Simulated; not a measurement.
## RuPbO$_{3}$: reading a single point

```
CELL_PARAMETERS angstrom
3.95012 0.00000 0.00000
0.00000 3.95012 0.00000
0.00000 0.00000 3.95012
ATOMIC_POSITIONS crystal
Ru 0.00000 0.00000 0.00000
O 0.50000 0.00000 0.00000
O 0.00000 0.50000 0.00000
O 0.00000 0.00000 0.50000
Pb 0.50000 0.50000 0.50000
```

Level: r2SCAN, with U = 3.24 eV and J = 0.85 eV on Ru d (all-electron-ortho-atomic projectors), spin-orbit coupling; 500 eV; 6×6×6 Γ-centred mesh; fermi-dirac occupations (width 0.0187 eV); the program, fixed geometry.

The state carries no moments; the state need not be the lowest.

**Question.** How is the charge shared?

**Answer.** Bader charges in e: Ru +1.81, Pb +1.45, O -1.09. In the mean Ru gives up most and O takes most.

**Question.** What happens at the Fermi level?

**Answer.** It is a metal, with about 3.8 states/eV a cell as the mean within 0.25 eV of the Fermi level, mostly Ru d (54 %) and O p (38 %).

**Question.** What does the stress say?

**Answer.** The pressure is 0.1 GPa (compression positive), so with the atoms held at these fractions the cell is close to zero pressure.

Origin: a known structure type with other elements, at an estimated volume, so it need not be a known compound. Caveats: started without moments under time reversal, so no moment could form.

Run time: the run behind this (5 atoms in its input) took 86 s of wall time on 2 threads (processor not recorded). The program was a development build.
